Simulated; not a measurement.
Method: DFT PBE, scalar-relativistic, plane waves, PAW. All cells share a 420 eV cutoff and Γ-centred k meshes spaced at most about 0.3 Å⁻¹ (about 0.25 or finer for metals, 2π included). Cells run with spin keep no moment; the others have no spin polarisation.

Each guess is relaxed in cell and atoms at zero pressure, on a coarse mesh first where it starts far from rest and then on a converged one. The steps can't lower the symmetry of the start, but it can rise. Energies are static (0 K, no zero-point motion).

Two unrelaxed guesses for ScSiS3:

A.

```yaml
crystal:
  lattice:
    - [4.63735, 0.00000, 0.00000]
    - [0.00000, 4.63735, 0.00000]
    - [0.00000, 0.00000, 4.62854]
  atoms:
    - { symbol: Sc, position: [0.50000, 0.50000, 0.99719] }
    - { symbol: Si, position: [0.00000, 0.00000, 0.48549] }
    - { symbol: S, position: [0.00000, 0.50000, 0.48522] }
    - { symbol: S, position: [0.00000, 0.00000, 0.98540] }
    - { symbol: S, position: [0.50000, 0.00000, 0.48522] }
```

B.

```yaml
crystal:
  lattice:
    - [4.51760, 0.00000, 0.00000]
    - [0.00000, 4.51760, 0.00000]
    - [0.00000, 0.00000, 5.16761]
  atoms:
    - { symbol: Sc, position: [0.00000, 0.00000, 0.50000] }
    - { symbol: Si, position: [0.50000, 0.50000, 0.50000] }
    - { symbol: S, position: [0.50000, 0.00000, 0.50000] }
    - { symbol: S, position: [0.00000, 0.50000, 0.50000] }
    - { symbol: S, position: [0.00000, 0.00000, 0.00000] }
```

Task: Where do they end, and which end is lower?

Result: A ends lower, by 0.37 eV/atom. A: P4mm at 19.9 Å³/atom → P4mm at 21.2 Å³/atom; B: P4/mmm at 21.1 Å³/atom → P4/mmm at 25.4 Å³/atom. Counting S atoms around Sc and Si (those within 1.25 times the shortest such distance or 1.15 times the sum of covalent radii, 1.27 where that leaves under three), the end of A has Sc 4, Si 5 and the end of B has Sc 6, Si 4. End of A. Conventional cell: a = 4.349 Å, c = 5.615 Å. Sc has 4 S at 2.58 Å; Si is surrounded by 1 S at 2.13 Å and 4 S at 2.31 Å; around S on a site of symmetry 2mm lie 2 Si at 2.31 Å and 2 Sc at 2.58 Å; 1 more site not described. End of B. Conventional cell: a = 5.059 Å, c = 4.965 Å. Around Sc lie 6 S at 2.48–2.53 Å; around Si lie 4 S at 2.53 Å; S on a site of symmetry mmm is surrounded by 2 Sc at 2.53 Å and 2 Si at 2.53 Å; 1 more site not described.

Ends held by symmetry can be saddle points. In P4mm an odd number of electrons in the primitive cell allows no gap without spin; a larger cell or a magnetic state could open one. A magnetic state wasn't ruled out in cells without spin, among them P4mm.
